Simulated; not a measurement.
**FeB-type GdSi**

The computed numbers are results of PBE+U (U_eff = 6 eV on Gd 4f), scalar-relativistic (collinear spin) in a plane-wave PAW code at 420 eV, Γ-centred 4×6×4 mesh, 0.05 eV Gaussian smearing; PAW files: the program's generated set soft_2.

```
CELL_PARAMETERS angstrom
7.99306 0.00000 0.00000
0.00000 3.88356 0.00000
0.00000 0.00000 5.77882
ATOMIC_POSITIONS crystal
Gd 0.82120 0.25000 0.11513
Gd 0.32120 0.25000 0.38487
Gd 0.17880 0.75000 0.88487
Gd 0.67880 0.75000 0.61513
Si 0.96368 0.25000 0.62442
Si 0.46368 0.25000 0.87558
Si 0.03632 0.75000 0.37558
Si 0.53632 0.75000 0.12442
```

The start was a prototype's sites filled with these elements; the Crystallography Open Database holds the compound in this structure.

Magnetic state: ferromagnetic, site spin moments Gd 7.15 μB.

The cell has space group Pnma (read at 0.01 Å). In it the stress is 0.00, 0.00, 0.00, 0.00, 0.00, 0.00 GPa and the largest force component 0.001 eV/Å. Each change below starts from this cell, without further relaxation. Stress is in GPa, positive in compression, in the order xx, yy, zz, yz, xz, xy; energies are counted from the cell above and are free energies with the smearing's entropy, which match forces and stress in a metal.

What happens when atom 1 (Gd) is moved by 0.02 Å along z?

The energy changes by 1.3 meV per cell, and the force on it along the shift is -0.131 eV/Å (−F/u = 6.57 eV/Å²). Stress: 0.00, 0.05, 0.00, 0.00, 0.04, 0.00.
```tsv
atom	Fx (eV/Å)	Fy	Fz
Gd1	-0.014	0.000	-0.131
Gd2	-0.001	0.000	0.009
Gd3	-0.009	0.000	0.007
Gd4	0.000	0.000	0.033
Si5	0.002	0.000	0.047
Si6	0.005	0.000	0.006
Si7	0.021	0.000	0.025
Si8	-0.003	0.000	0.004
```
In a harmonic crystal the energy would rise by −½F·u = ½ × 6.57 × 0.02² eV = 1.3 meV, which matches.

A single strain component, atoms carried along, gave the stress -1.43, -0.61, -0.40, 0.00, 0.00, 0.00. Which component, and about how large?

An engineering strain of 1 % in xx; the energy changes by 8.1 meV per cell.

For elements this heavy, spin–orbit coupling would shift levels and gaps; it isn't included here. The run wasn't fully tested for a lower electronic state. Site moments are of spin, integrated over atomic spheres.

The restoring force on the displaced Gd follows bond direction more than distance alone. Si5 takes up the largest share because its periodic images lie above and below Gd1, nearly along the shift, so those contacts are stretched and compressed. Si8 is about as close as Si5 but lies almost at right angles to the motion, and it barely responds. The reaction on Gd4 suggests that the metal sublattice also contributes, through direct Gd–Gd interaction or through the shared conduction electrons.

Silicon forms zigzag chains along y. Counting trivalent Gd against two-bonded Si leaves an electron over, in keeping with a metal whose bonding rests on Gd d and Si p states. The spin moment is that of a half-filled 4f shell plus a small part, probably d polarisation induced by exchange with the f spins.

GdSi is known to order antiferromagnetically, so the ferromagnetic state computed here serves as a reference for the lattice response and doesn't establish the magnetic ground state.

Timing: 3 timed runs behind this (inputs of 8 atoms) took 34 s to 2 min of wall time each, on 4 threads of Arm Neoverse V2. Launch command: `dft run input.yaml --threads 4 --pin off --max-ram 8192MiB --backend cpu --events-out ev --progress --plain --runs-dir out`. The hosts were shared, and the program was a development build.
